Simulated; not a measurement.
# NaFeO2-type NaPrO2

Computed with an electronic-structure code (plane waves, PAW, 420 eV cutoff): PBEsol, scalar-relativistic, collinear spin, Γ-centred 10×10×10 mesh, 0.05 eV Gaussian smearing. The datasets are the program's generated set soft_2.

```yaml
crystal:
  lattice:
    - [1.76075, 1.01657, 5.52928]
    - [-1.76075, 1.01657, 5.52928]
    - [0.00000, -2.03314, 5.52928]
  atoms:
    - { symbol: Na, position: [0.50000, 0.50000, 0.50000] }
    - { symbol: Pr, position: [0.00000, 0.00000, 0.00000] }
    - { symbol: O, position: [0.26121, 0.26121, 0.26121] }
    - { symbol: O, position: [0.73879, 0.73879, 0.73879] }
```

This is a trial structure made by placing the elements on a prototype's sites, so it needn't be the stable form.

Magnetic state: ferromagnetic, site spin moments Pr 1.85 μB.

The cell is relaxed to zero pressure at this level.

Path: Γ–T–H2 | H0–L–Γ–S0 | S2–F–Γ, with Γ = (0.000, 0.000, 0.000), T = (0.500, 0.500, 0.500), H2 = (0.811, 0.189, 0.500), H0 = (0.500, -0.189, 0.189), L = (0.500, 0.000, 0.000), S0 = (0.345, -0.345, 0.000), S2 = (0.655, 0.000, 0.345), F = (0.500, 0.000, 0.500) in reciprocal vectors of the calculation's cell.

Task: Is it a metal or an insulator, and if it has a gap, where are the band edges on this path?

Result: A metal: bands cross the Fermi level.

Levels between -6 and 6 eV from the Fermi level at the path's named points:
| point | spin | below E_F (eV) | above E_F (eV) |
| --- | --- | --- | --- |
| Γ | up | -5.33 -5.33 -4.02 -3.82 -3.82 -0.41 | 0.36 0.36 0.40 0.69 0.69 0.88 0.90 2.93 2.93 3.73 5.66 |
| Γ | down | -5.32 -5.32 -4.00 -3.74 -3.74 | 1.06 1.31 1.31 1.43 1.63 1.81 2.09 2.09 3.36 3.36 4.08 5.97 |
| T | up | -5.29 -5.28 -5.28 -5.06 -3.89 -3.89 -0.46 | 0.36 0.36 0.40 0.67 0.67 0.76 2.68 2.95 3.02 3.02 3.81 |
| T | down | -5.26 -5.26 -5.22 -5.05 -3.81 -3.81 | 1.30 1.30 1.31 1.63 1.76 2.08 2.08 2.94 3.02 3.45 3.45 4.14 |
| H2 and H0 | up | -4.91 -4.88 -4.83 -4.34 -3.87 -3.45 -0.18 -0.16 -0.06 | 0.01 0.40 0.49 0.51 2.55 3.06 3.74 5.47 |
| H2 and H0 | down | -4.88 -4.85 -4.82 -4.29 -3.82 -3.42 | 1.07 1.21 1.27 1.29 1.36 1.41 1.91 2.99 3.58 4.21 5.60 |
| L | up | -5.69 -4.99 -4.90 -4.24 -3.54 -3.41 -0.20 -0.08 -0.03 | 0.26 0.42 0.54 0.69 1.42 3.36 5.41 5.67 5.71 |
| L | down | -5.60 -5.00 -4.90 -4.21 -3.47 -3.36 | 1.12 1.16 1.35 1.40 1.52 1.74 1.92 1.94 3.60 5.53 5.97 |
| S0 and S2 | up | -4.96 -4.84 -4.84 -4.10 -4.09 -3.45 -0.17 -0.17 -0.06 | 0.01 0.41 0.47 0.50 2.57 3.31 3.44 5.68 |
| S0 and S2 | down | -4.93 -4.83 -4.81 -4.06 -4.03 -3.42 | 1.07 1.22 1.26 1.31 1.35 1.40 1.92 3.00 3.78 3.95 5.83 |
| F | up | -4.93 -4.40 -3.93 -3.75 -3.61 -0.22 -0.08 -0.01 | 0.28 0.41 0.54 0.78 0.95 3.46 4.99 5.68 |
| F | down | -5.95 -4.93 -4.41 -3.91 -3.69 -3.55 | 1.15 1.16 1.28 1.35 1.37 1.63 1.90 1.94 3.69 5.17 |

Formal charges Na⁺, Pr³⁺, O²⁻ leave Pr³⁺ with an open 4f² shell. Nothing in this functional splits the part-filled shell enough, so f states lie at the Fermi level.

Semilocal functionals without a Hubbard U often give a metal, as here, for f-electron compounds that are insulators. These numbers lack spin–orbit coupling. The run wasn't fully tested for a lower electronic state. Site moments are of spin, integrated over atomic spheres. Only parallel moments were tried, so the real magnetic order may be another.

The state of the open shells isn't shown to be the lowest, and forces and pressures are less sure for it.

The run behind this (4 atoms in its input, 2 SCF iterations) needed 25 s (wall time) on 4 threads (processor not recorded). Launch command: `dft run input.yaml --threads 4 --pin off --max-ram 4096MiB --backend cpu --events-out ev --progress --plain --runs-dir out`. The program was a development build.
